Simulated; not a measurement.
Here is an unrelaxed guess for Cd₅HgSe₆.

```yaml
crystal:
  lattice:
    - [4.20995, 0.00000, 0.00000]
    - [-2.10498, 3.64592, 0.00000]
    - [0.00000, 0.00000, 20.62446]
  atoms:
    - { symbol: Cd, position: [0.00000, 0.00000, 0.00000] }
    - { symbol: Cd, position: [0.33333, 0.66667, 0.83333] }
    - { symbol: Cd, position: [0.66667, 0.33333, 0.66667] }
    - { symbol: Cd, position: [0.00000, 0.00000, 0.50000] }
    - { symbol: Cd, position: [0.66667, 0.33333, 0.16667] }
    - { symbol: Hg, position: [0.33333, 0.66667, 0.33333] }
    - { symbol: Se, position: [0.33333, 0.66667, 0.95833] }
    - { symbol: Se, position: [0.66667, 0.33333, 0.79167] }
    - { symbol: Se, position: [0.00000, 0.00000, 0.62500] }
    - { symbol: Se, position: [0.33333, 0.66667, 0.45833] }
    - { symbol: Se, position: [0.66667, 0.33333, 0.29167] }
    - { symbol: Se, position: [0.00000, 0.00000, 0.12500] }
```

Theory: DFT PBE, scalar-relativistic, plane waves, PAW. Settings: cutoff 420 eV, Γ-centred mesh 6×6×1 on the computed 12-atom cell, Gaussian smearing of 0.10 eV; no spin polarisation.

Formation energies are uncorrected and refer to the elements' standard structures at the same level. The references include crystalline Hg.

**Question.** How far from equilibrium is it?

**Answer.** The pressure is 7.5 GPa (the mean over three directions, positive in compression), the largest force is 0.20 eV/Å, and the energy is −0.49 eV/atom against the elements. The shortest distance is 2.58 Å.

**Question.** How much does it gain on relaxing, and where does it end?

**Answer.** Relaxing gains about 0.08 eV/atom in 8 ionic steps and ends at −0.562 eV/atom on the finer mesh. The symmetry stays P3m1 (No. 156). The volume per atom grows by 13.3 %, from 26.4 to 29.9 Å³. The shortest distance goes from 2.58 Å (Cd–Se and Hg–Se) to 2.68 Å (Cd–Se). Conventional cell: a = 4.390 Å, c = 21.489 Å. Cd on its first site is surrounded by 4 Se at 2.68–2.69 Å; Hg has 4 Se at 2.70–2.71 Å; around Se on its first site lie 4 Cd at 2.68–2.69 Å; 9 more sites not described.

The last run used a 12×12×2 mesh (in the run's order of axes) for its 12-atom cell and Gaussian smearing of 0.01 eV. Spin–orbit coupling, which can matter for Hg, is left out. The reference form of Se is held partly by dispersion forces, which this level lacks. The relaxation can't lower the symmetry of the start. Symmetry constrained the relaxation, so the result can be a saddle point.

Wall times with 12 atoms in the input, where recorded: PBE single point, 38 s; PBE cell relaxation (2 runs), 3.6 to 20 min each. They ran on one thread of Intel Xeon at 2.5 GHz (Skylake/Cascade Lake). Launch command: `dft run input.yaml --threads 1 --pin off --max-ram 2560MiB --backend cpu --events-out ev --progress --plain --runs-dir out`. Each time covers all that its run computed. The hosts were shared, and the program was a development build.
